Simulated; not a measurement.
# TaH: rattling a relaxed structure

It was reached by relaxing an invented guess, and it needn't be the stable form of this composition.

Theory: DFT PBE, scalar-relativistic, plane waves, PAW. Settings: cutoff 420 eV, Γ-centred mesh 18×18×10 on the computed 4-atom cell, Gaussian smearing of 0.10 eV; no spin polarisation.

The cell below (4 atoms, space group P-6m2 (No. 187)) is relaxed within its symmetry.

```xyz
4
Lattice="3.1384 0.0000 0.0000 -1.5692 2.7180 0.0000 0.0000 0.0000 5.2583" Properties=species:S:1:pos:R:3 pbc="T T T"
Ta    0.0000    1.8120    0.0000
Ta    1.5692    0.9060    2.6292
H     0.0000    0.0000    0.0000
H     0.0000    1.8120    2.6292
```

For the test a repeat of it with 8 atoms (edges 3.14, 5.26, 5.44 Å) was strained at random (σ = 1.5 % a component), the atoms were moved at random (σ = 0.15 Å), and all was relaxed again on a coarse 8×4×4 mesh (in the run’s order of axes) with 0.20 eV smearing, with no symmetry imposed.

These runs have no spin–orbit coupling, which can matter for Ta.

**Question.** Does it come back?

**Answer.** It doesn't return. The energy falls by 304 meV/atom on that mesh, the volume changes by -7.9 %, and the end has space group Aem2 (No. 39) at a loose tolerance. Relaxed again on a 10×16×16 mesh with 0.10 eV smearing, the new structure lies 308 meV/atom below the first (mesh in the axes of the run's cell; the cell below is made exact in the group named). Space group Aem2 (No. 39), orthorhombic, a = 4.893 Å, b = 3.471 Å, c = 4.860 Å. Around Ta lie 4 H at 1.94–2.01 Å, 8 Ta at 2.90–3.10 Å, 2 H at 3.02–3.07 Å and 2 H at 3.19 Å; H has 4 Ta at 1.94–2.01 Å and 2 H at 2.16 Å.

```yaml
crystal:
  lattice:
    - [4.89274, 0.00000, 0.00000]
    - [0.00000, 1.73553, 2.42997]
    - [0.00000, -1.73553, 2.42997]
  atoms:
    - { symbol: Ta, position: [0.73789, 0.77575, 0.27575] }
    - { symbol: Ta, position: [0.26211, 0.27575, 0.77575] }
    - { symbol: H, position: [0.86918, 0.39325, 0.89325] }
    - { symbol: H, position: [0.13082, 0.89325, 0.39325] }
```

Wall time of the runs, where recorded: PBE single point (8 atoms), 9 s; PBE cell relaxation (3 runs, 4 to 8 atoms), 59 s to 3.3 min each. They ran on one thread of Intel Xeon at 2.7 GHz. Launch command: `dft run input.yaml --threads 1 --pin off --max-ram 2560MiB --backend cpu --events-out ev --progress --plain --runs-dir out`. Each time covers all that its run computed. The hosts were shared, so the times are rough. The program was a development build.
